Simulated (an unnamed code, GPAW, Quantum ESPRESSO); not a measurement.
# Photoemission of NH2 on a SiC sheet in every 8 sites, part 4 of 9

Wanted: the XPS lines and the band structure of NH2 on a SiC sheet in every 8 sites.

unnamed code, Quantum ESPRESSO 7.5 and GPAW 26.7.0; DFT, PBE, plane-wave PAW, default files, scalar-relativistic (the session's first sound run).

So far, gap on the path (eV): step 2 (the plain sheet) 2.55.

## 4. Bands, DOS and potential (continued)

Maxima picked by a test of local sharpness, so broad peaks and shoulders can be missing; peaks within 0.45 eV of a curve's cut are left out. Valence peaks, by row:

| photon energy (eV) | binding energy (eV) | height (% of the maximum within 13 eV) | main shell | its share (%) |
| --- | --- | --- | --- | --- |
| 21.2 | 9.1 | 71.6 | N 2p | 44.83 |
| 21.2 | 5.15 | 52.7 | C 2p | 74.75 |
| 21.2 | 4.3 | 72.34 | C 2p | 84.92 |
| 21.2 | 2.2 | 100 | C 2p | 56.79 |
| 21.2 | 0.3 | 7.951 | C 2p | 50.19 |
| 60 | 18.7 | 78.27 | N 2s | 74.69 |
| 60 | 12.3 | 37.96 | C 2s | 57.81 |
| 60 | 9.1 | 72.91 | N 2p | 65.88 |
| 60 | 5.15 | 44.05 | C 2p | 46.94 |
| 60 | 4.35 | 51.78 | C 2p | 60.68 |
| 60 | 2.25 | 100 | N 2p | 62.32 |
| 60 | 0.3 | 11.17 | N 2p | 34.94 |
| 100 | 18.7 | 128.9 | N 2s | 82.05 |
| 100 | 14.35 | 31.29 | C 2s | 58.83 |
| 100 | 12.25 | 62.73 | C 2s | 65.38 |
| 100 | 9.1 | 71.54 | N 2p | 60.43 |
| 100 | 5.15 | 46.99 | C 2p | 40.31 |
| 100 | 4.35 | 57.02 | C 2p | 50.7 |
| 100 | 2.25 | 100 | N 2p | 56.09 |
| 100 | 0.3 | 16.13 | Si 3p | 48.18 |
| 1487 | 18.7 | 159 | N 2s | 86.46 |
| 1487 | 14.4 | 76.92 | Si 3s | 54.38 |
| 1487 | 12.25 | 100 | C 2s | 65.43 |
| 1487 | 8.85 | 60.33 | Si 3s | 81.52 |
| 1487 | 5.25 | 26.34 | Si 3s | 37.29 |
| 1487 | 4.35 | 30.1 | Si 3p | 48 |
| 1487 | 2.25 | 31.25 | N 2s | 33.4 |
| 1487 | 0.3 | 14.84 | Si 3p | 56.77 |
| 8048 | 18.7 | 134.4 | N 2s | 85.23 |
| 8048 | 14.45 | 102.7 | Si 3s | 72.85 |
| 8048 | 12.3 | 100 | C 2s | 53.58 |
| 8048 | 8.8 | 92.82 | Si 3s | 94.08 |
| 8048 | 5.5 | 26.45 | Si 3s | 72.28 |
| 8048 | 4.4 | 22.98 | Si 3s | 62.47 |
| 8048 | 2.3 | 22.13 | Si 3s | 41.41 |
| 8048 | 0.3 | 10.03 | Si 3s | 43.49 |

From the Fermi level. Table of planar mean, electrostatic potential by z:

| z (Å) | planar mean, electrostatic potential (eV) |
| --- | --- |
| 0.0 | 3.64 |
| 0.5 | 3.81 |
| 1.0 | 3.92 |
| 1.5 | 3.92 |
| 2.0 | 3.92 |
| 2.5 | 3.92 |
| 3.0 | 3.92 |
| 3.5 | 3.91 |
| 4.0 | 3.89 |
| 4.5 | 3.83 |
| 5.0 | 3.59 |
| 5.5 | 2.66 |
| 6.0 | -0.747 |
| 6.5 | -12.3 |
| 7.0 | -20.1 |
| 7.5 | -9.89 |
| 8.0 | -0.908 |
| 8.5 | 1.99 |
| 9.0 | 0.710 |
| 9.5 | 0.410 |
| 10.0 | 2.82 |
| 10.5 | 3.24 |
| 11.0 | 3.32 |
| 11.5 | 3.33 |
| 12.0 | 3.33 |
| 12.5 | 3.34 |
| 13.0 | 3.34 |
| 13.5 | 3.34 |
| 14.0 | 3.34 |
| 14.5 | 3.34 |
| 15.0 | 3.34 |
| 15.5 | 3.34 |
| 16.0 | 3.49 |

The intensity has structure finer than the step of the table below, so its rows give means over 1 eV, whole bins alone (the curve runs from -20.7 to 1.43 eV). Peaks (eV: height): N K -9.2: 77.5, -5.2: 27.2, -2.2: 98.8; N K, E along x -9.2: 58.5, -5.2: 46.2, -2.2: 200; N K, E along y -9.2: 155, -2.2: 68.9; N K, E along z -12.5: 30.8, -8.6: 71.5, -7.5: 64.9, -2.2: 27.4; C K -9.1: 45.0, -4.3: 98.9, -2.2: 99.2.

Shapes are the site's partial DOS without matrix elements, which overweights lines from ligand s bands. The intensity by emission energy less the core level's binding energy, zero at the Fermi level; means over each step; 7 of 13 lines; values in % of the unpolarised maximum:

| emission energy less the core level's binding energy (eV) | N K | N K, E along x | N K, E along y | N K, E along z | C K | C K, E along x | C K, E along y |
| --- | --- | --- | --- | --- | --- | --- | --- |
| -20 | 0.0905 | 0.113 | 0.0651 | 0.0934 | 0.0747 | 0.0387 | 0.0388 |
| -19 | 2.95 | 4.45 | 1.56 | 2.84 | 3.13 | 0.184 | 0.182 |
| -18 | 0.766 | 1.13 | 0.426 | 0.745 | 0.749 | 0.0862 | 0.0860 |
| -17 | 0.105 | 0.0998 | 0.0838 | 0.131 | 0.0845 | 0.0715 | 0.0719 |
| -16 | 0.132 | 0.0963 | 0.0982 | 0.200 | 0.103 | 0.105 | 0.105 |
| -15 | 1.09 | 0.515 | 0.291 | 2.46 | 1.14 | 0.914 | 0.924 |
| -14 | 3.08 | 1.23 | 0.699 | 7.31 | 3.82 | 4.45 | 4.46 |
| -13 | 8.14 | 2.64 | 1.36 | 20.4 | 5.00 | 6.22 | 6.21 |
| -12 | 8.45 | 2.55 | 1.44 | 21.4 | 2.52 | 3.28 | 3.32 |
| -11 | 1.02 | 0.600 | 1.07 | 1.38 | 0.463 | 0.567 | 0.611 |
| -10 | 9.91 | 7.47 | 20.2 | 2.10 | 5.74 | 6.52 | 10.1 |
| -9 | 62.8 | 44.7 | 106 | 37.3 | 40.9 | 55.4 | 56.6 |
| -8 | 48.7 | 28.6 | 56.7 | 60.8 | 34.7 | 42.6 | 38.2 |
| -7 | 22.3 | 15.3 | 14.9 | 36.7 | 34.7 | 43.1 | 39.8 |
| -6 | 12.6 | 14.8 | 9.98 | 13.1 | 42.1 | 60.0 | 56.2 |
| -5 | 21.6 | 35.4 | 16.5 | 12.9 | 65.1 | 86.2 | 79.3 |
| -4 | 13.6 | 21.0 | 12.5 | 7.35 | 92.3 | 91.4 | 102 |
| -3 | 20.9 | 41.2 | 15.5 | 6.01 | 58.4 | 32.3 | 47.5 |
| -2 | 59.6 | 121 | 41.8 | 16.0 | 56.1 | 25.0 | 14.1 |
| -1 | 2.75 | 3.75 | 1.37 | 3.13 | 2.32 | 1.20 | 0.899 |
| 0 | 3.33 | 1.42 | 0.560 | 7.87 | 3.72 | 0.870 | 0.768 |

Sums over each group's atoms; left-over states aren't shared out by site. Site centres, by row:

| group | element | shell | occupied states | centre of occupied part (eV) | centre up to the window's top (eV) |
| --- | --- | --- | --- | --- | --- |
| centre | H | 1s | 1.385 | -11.41 | -6.408 |
| centre | N | 2s | 1.356 | -16 | -13.02 |
| centre | N | 2p | 4.21 | -6.538 | -6.042 |
| centre | C | 2s | 1.125 | -13.05 | -10.11 |
| centre | C | 2p | 3.453 | -6.798 | -5.583 |
| centre | Si | 3s | 2.873 | -10.03 | -5.669 |
| centre | Si | 3p | 6.231 | -6.155 | -2.936 |
| next shell | C | 2s | 3.482 | -12.03 | -8.943 |
| next shell | C | 2p | 11.46 | -4.931 | -3.826 |
| far | Si | 3s | 0.8991 | -10.51 | -5.752 |
| far | Si | 3p | 2.013 | -6.542 | -2.86 |

Shapes are the site's partial DOS without matrix elements, which overweights lines from ligand s bands. Emission peaks, by row, the first 40 of 78 rows:

| line | energy (eV) | height (%) |
| --- | --- | --- |
| N K | -12.5 | 12.12 |
| N K | -9.15 | 78.1 |
| N K | -8.6 | 58.15 |
| N K | -8.2 | 59.4 |
| N K | -5.15 | 27.27 |
| N K | -4.45 | 19.49 |
| N K | -3.55 | 12.28 |
| N K | -2.2 | 100 |
| N K, E along x | -18.7 | 10.31 |
| N K, E along x | -9.15 | 58.85 |
| N K, E along x | -8.2 | 36.38 |
| N K, E along x | -5.15 | 46.43 |
| N K, E along x | -4.45 | 29.93 |
| N K, E along x | -3.55 | 21.46 |
| N K, E along x | -2.2 | 202.4 |
| N K, E along y | -9.2 | 154.8 |
| N K, E along y | -8.15 | 77.19 |
| N K, E along y | -5.15 | 20 |
| N K, E along y | -4.4 | 18.17 |
| N K, E along y | -2.2 | 69.77 |
| N K, E along z | -18.7 | 6.523 |
| N K, E along z | -12.5 | 30.82 |
| N K, E along z | -8.55 | 71.75 |
| N K, E along z | -7.5 | 65.07 |
| N K, E along z | -5.3 | 16.05 |
| N K, E along z | -4.45 | 10.49 |
| N K, E along z | -2.2 | 27.85 |
| N K, E along z | -0.3 | 16.7 |
| C K | -18.7 | 7.481 |
| C K | -9.05 | 45.05 |
| C K | -8.7 | 44.67 |
| C K | -5.15 | 63.5 |
| C K | -4.3 | 98.99 |
| C K | -2.2 | 100 |
| C K | -0.3 | 7.394 |
| C K, E along x | -8.75 | 63.21 |
| C K, E along x | -5.15 | 93.07 |
| C K, E along x | -4.4 | 100.5 |
| C K, E along x | -3.7 | 95.13 |
| C K, E along x | -2.15 | 39.4 |

The spectra weight each projected shell by its atomic cross section (Dirac–Hartree–Slater) and angular factor, for unpolarised light with the analyser at 90° from the beam. Broadening, on top of any smearing of the DOS itself: a Gaussian of 0.45 eV and a Lorentzian of 0.05 eV plus 0 times the binding energy (full widths), Fermi edge at 20 K. Each atom is damped by exp[−depth/(λ cos θ)], θ = 60° from the normal, λ from the universal curve. Curves are cut 10 eV under the photon energy, above any shell that the free atom's threshold puts out of reach, or at the lower edge of the window: 11.2 eV at 21.2 eV, 20.7 eV at 60 eV, 20.7 eV at 100 eV, 20.7 eV at 1486.7 eV and 20.7 eV at 8047.8 eV. Dipole terms alone, which is rough above 3 keV; no background, satellites or final-state effects.

Share of each shell in the spectrum's area (%), by photon energy:

| shell | 21.2 eV | 60 eV | 100 eV | 1486.7 eV | 8047.8 eV |
| --- | --- | --- | --- | --- | --- |
| H 1s | 4.7 | 2.4 | 1.4 | 0.1 | 0.0 |
| N 2s | 0.0 | 9.3 | 13.9 | 18.3 | 13.8 |
| N 2p | 28.0 | 38.3 | 28.7 | 2.0 | 0.3 |
| C 2s | 0.8 | 11.5 | 17.5 | 27.9 | 21.0 |
| C 2p | 64.6 | 29.4 | 22.4 | 2.0 | 0.3 |
| Si 3s | 0.5 | 3.3 | 5.6 | 38.2 | 61.3 |
| Si 3p | 1.3 | 5.8 | 10.5 | 11.5 | 3.3 |

Cross sections used, in Mb an electron:

| shell | 21.2 eV | 60 eV | 100 eV | 1486.7 eV | 8047.8 eV |
| --- | --- | --- | --- | --- | --- |
| H 1s | 1.9 | 0.092 | 0.019 | 3.0e-6 | 9.6e-9 |
| N 2s | - | 0.42 | 0.23 | 5.8e-4 | 4.1e-6 |
| N 2p | 3.1 | 0.61 | 0.17 | 2.8e-5 | 3.6e-8 |
| C 2s | 0.58 | 0.38 | 0.18 | 3.1e-4 | 2.0e-6 |
| C 2p | 2.7 | 0.33 | 0.079 | 9.8e-6 | 1.2e-8 |
| Si 3s | 0.13 | 0.15 | 0.076 | 5.3e-4 | 7.1e-6 |
| Si 3p | 0.15 | 0.13 | 0.070 | 8.8e-5 | 2.4e-7 |

The largest force component on a free atom is 0.011 eV/Å, so the atoms are at rest for these settings too. At the Fermi level the DOS is 1.15 states/eV a cell, and on the broadened curves Si 3p holds 68 % of the total there.

Run time: 2 min on 8 threads of Arm Neoverse V1, shared host (unnamed code, SCF, states at listed k-points, fields at the nuclei and DOS, PBE, spin-polarised, Si4H2C4N, 11 atoms, k-mesh 12×12×1, cutoff 420 eV).

(Continued in part 5 of 9.)

[Hosts, paths, dates, database ids (printed as entryN), source tags and the programs' standing remarks are cut or masked in the printed files.]

[Maps of the electrostatic potential energy from the unnamed code leave out the sawtooth potential of an applied field or a dipole correction, so their vacuum need not be flat; work functions include it.]
